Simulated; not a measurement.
Which starts lead to the lowest SnSe2 cell?

The calculation used an electronic-structure code, DFT PBE, scalar-relativistic, plane waves, PAW. Each cell gets a short relaxation within its symmetry: 420 eV, a coarse mesh through Γ, smearing of 0.15 eV, at most 16 steps to 0.08 eV/Å and 0.8 GPa. No spin polarisation. Energies are free energies per atom, good to about 0.1 eV/atom between metallic cells, end volumes are rough, and groups of ends are read at 0.1 Å.

The candidates are structure types from databases with the species swapped, cells proposed by chemical analogy and random cells on Wyckoff sites, with guessed sizes.

| # | made from | sites | V start (Å³/atom) |
| --- | --- | --- | --- |
| 1 | NiI2 cell (R-3m) | Sn 3a; Se 6c | 24.0 |
| 2 | random sites (Fm-3m) | Sn 4a; Se 8c | 28.9 |
| 3 | random sites (P4mm) | Sn 1a; Se 1b, 1b | 27.4 |
| 4 | random sites (Immm) | Sn 2a; Se 4i | 27.6 |
| 5 | NbS2 cell (P-6m2) | Sn 1f; Se 2g | 37.6 |
| 6 | proposed by analogy (P-3m1) | Sn 1a; Se 2d | 26.8 |
| 7 | VSe2 cell (P-3m1) | Sn 1a; Se 2d | 24.0 |
| 8 | Ge2Mo cell (I4/mmm) | Sn 2a; Se 4e | 22.8 |
| 9 | random sites (P6mm) | Sn 1a; Se 2b | 28.1 |
| 10 | random sites (P-6m2) | Sn 1a; Se 1c, 1b | 31.1 |
| 11 | TiS2 cell (C2/m) | Sn 2a; Se 4i | 37.6 |
| 12 | random sites (P6/mmm) | Sn 1b; Se 2e | 27.9 |
| 13 | ZrW2 cell (Fd-3m) | Sn 8a; Se 16d | 30.5 |
| 14 | proposed by analogy (P6_3mc) | Sn 2b; Se 2b, 2a | 26.8 |
| 15 | random sites (I4/mmm) | Sn 2b; Se 4e | 27.5 |
| 16 | TiPd2 cell (Immm) | Sn 2a; Se 4i | 29.3 |
| 17 | YRh2 cell (Fd-3m) | Sn 8b; Se 16c | 29.2 |
| 18 | random sites (I-4m2) | Sn 2b, 2a; Se 8i | 34.5 |
| 19 | proposed by analogy (Ibam) | Sn 4a; Se 8j | 36.3 |
| 20 | random sites (C2/m) | Sn 2a; Se 4g | 27.4 |
| 21 | PbI2 cell (P6_3mc) | Sn 2b; Se 2b, 2a | 31.1 |
| 22 | proposed by analogy (P6_3/mmc) | Sn 2c; Se 4f | 27.0 |
| 23 | proposed by analogy (P4_2/mnm) | Sn 2a; Se 4f | 27.5 |
| 24 | proposed by analogy (R-3m) | Sn 3a; Se 6c | 26.8 |
| 25 | random sites (P4mm) | Sn 1a; Se 2c | 34.4 |
| 26 | random sites (I4/mmm) | Sn 2b; Se 4d | 31.9 |
| 27 | random sites (Pmmm) | Sn 1f; Se 2q | 33.3 |

Problem. Rank the ends, and say which starts fall together.

Solution. The lowest end has space group P-3m1 (No. 164) and 28.9 Å³/atom; candidates 6 and 7 both fall into it. The lowest start before relaxing, candidate 6, is one of them. 4 other ends lie within 0.1 eV/atom of it, so the top isn't resolved yet.

| # | E start (eV/atom) | E end (eV/atom) | end group | V end (Å³/atom) | finished | same end as |
| --- | --- | --- | --- | --- | --- | --- |
| 7 | 0.18 | 0.00 | P-3m1 | 28.9 | yes | - |
| 1 | 0.14 | 0.01 | R-3m | 28.8 | yes | - |
| 6 | 0.03 | 0.02 | P-3m1 | 28.4 | yes | 7 |
| 24 | 0.04 | 0.03 | R-3m | 29.2 | yes | 1 |
| 11 | 0.10 | 0.03 | R-3m | 41.1 | yes | - |
| 14 | 0.05 | 0.03 | P6_3mc | 29.5 | yes | - |
| 19 | 0.20 | 0.04 | Ibam | 39.6 | yes | - |
| 21 | 0.18 | 0.12 | P6_3mc | 30.1 | yes | 14 |
| 26 | 0.23 | 0.15 | I4/mmm | 27.8 | yes | - |
| 23 | 0.21 | 0.20 | P4_2/mnm | 28.7 | yes | - |
| 27 | 0.47 | 0.21 | P4/mmm | 28.6 | yes | - |
| 3 | 1.03 | 0.22 | P4/mmm | 28.6 | yes | 27 |
| 16 | 0.60 | 0.23 | I4/mmm | 28.7 | yes | - |
| 15 | 1.84 | 0.27 | I4/mmm | 25.6 | stopped early | 16 |
| 5 | 3.11 | 0.27 | P-6m2 | 52.3 | yes | - |
| 4 | 2.98 | 0.29 | I4/mmm | 25.3 | stopped early | - |
| 22 | 0.31 | 0.29 | P6_3/mmc | 29.1 | yes | - |
| 25 | 0.53 | 0.32 | P4mm | 27.7 | yes | - |
| 20 | 1.90 | 0.39 | Fmmm | 25.0 | stopped early | - |
| 8 | 0.46 | 0.41 | I4/mmm | 24.2 | yes | - |
| 10 | 1.90 | 0.42 | P-6m2 | 34.6 | yes | - |
| 2 | 0.44 | 0.43 | Fm-3m | 27.0 | yes | - |
| 12 | 2.83 | 0.44 | P6/mmm | 24.6 | stopped early | - |
| 9 | 0.56 | 0.53 | P6mm | 26.8 | yes | - |
| 18 | 2.70 | 0.64 | I-4m2 | 43.1 | yes | - |
| 17 | 0.79 | 0.67 | Fd-3m | 24.2 | yes | - |
| 13 | 0.85 | 0.67 | Fd-3m | 24.3 | yes | 17 |

Energies count from the lowest end; groups are read at 0.1 Å. Cells stopped early, at the step cap or the time limit, are upper bounds. Ends are matched loosely, so a merged end can be a slightly distorted copy, and ends listed apart can be strained forms of one structure.

Weakly bound directions are ill-defined at this level, which has no dispersion term (P-3m1, R-3m at 28.8 Å³/atom, R-3m at 41.1 Å³/atom, P6_3mc), and this can change margins and order among such cells. The runs shown took about 4.1 CPU minutes on AMD EPYC 9R45 96-Core Processor (Zen 5), a shared host. Some types were kept out of the candidates beforehand, so the set may lack a known form.
